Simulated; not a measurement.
Theory: DFT PBE, scalar-relativistic, plane waves, PAW. All cells share a 420 eV cutoff and Γ-centred k meshes spaced at most about 0.3 Å⁻¹ (about 0.25 or finer for metals, 2π included). No spin polarisation.

Temperature and zero-point effects are left out.

Two relaxed structures of Yb₂AlAs₃:

A.

```
Yb Al As
1.0
     5.95663    0.00000    0.00000
    -2.97831    5.15859    0.00000
     0.00000    0.00000    4.63109
Yb Al As
2 1 3
Direct
  0.33333 0.66667 0.00000
  0.66667 0.33333 0.00000
  0.00000 0.00000 0.00000
  0.50000 0.00000 0.50000
  0.50000 0.50000 0.50000
  0.00000 0.50000 0.50000
```

B.

```
Yb Al As
1.0
     5.75803    0.00000    0.00000
     0.00000    5.75803    0.00000
     0.00000    0.00000    5.48185
Yb Al As
2 1 3
Direct
  0.50000 0.00000 0.00000
  0.00000 0.50000 0.00000
  0.00000 0.00000 0.00000
  0.50000 0.00000 0.50000
  0.00000 0.50000 0.50000
  0.50000 0.50000 0.00000
```

Question: Which is lower in energy, and by how much?

Answer: A is lower, by 0.74 eV/atom. A has space group P6/mmm (No. 191), 23.7 Å³/atom and no gap on its mesh; B has space group P4/mmm (No. 123), 30.3 Å³/atom and no gap. Counting As atoms around Al and Yb (those within 1.25 times the shortest such distance or 1.15 times the sum of covalent radii; the shortest distance is added where it is long for a bond), A has Yb 6, Al 12 from 3.8 Å and B has Yb 4, Al 12 from 4.0 Å. The denser one is the lower, and pressure would at first widen the difference. In A, Yb has 6 As at 2.88 Å, 3 Al at 3.44 Å and 3 Yb at 3.44 Å; Al is surrounded by 6 Yb at 3.44 Å and 12 As at 3.77 Å; around As lie 4 Yb at 2.88 Å, 4 As at 2.98 Å and 4 Al at 3.77 Å. In B, around Yb lie 4 As at 2.74–2.88 Å and 2 Al at 2.88 Å; Al is surrounded by 4 Yb at 2.88 Å; As on a site of symmetry mmm has 2 Yb at 2.74 Å; 1 more site not described. Both come from invented guesses.

The 4f shell of Yb is treated without a Hubbard U. Cells relaxed within their symmetry can be saddle points.
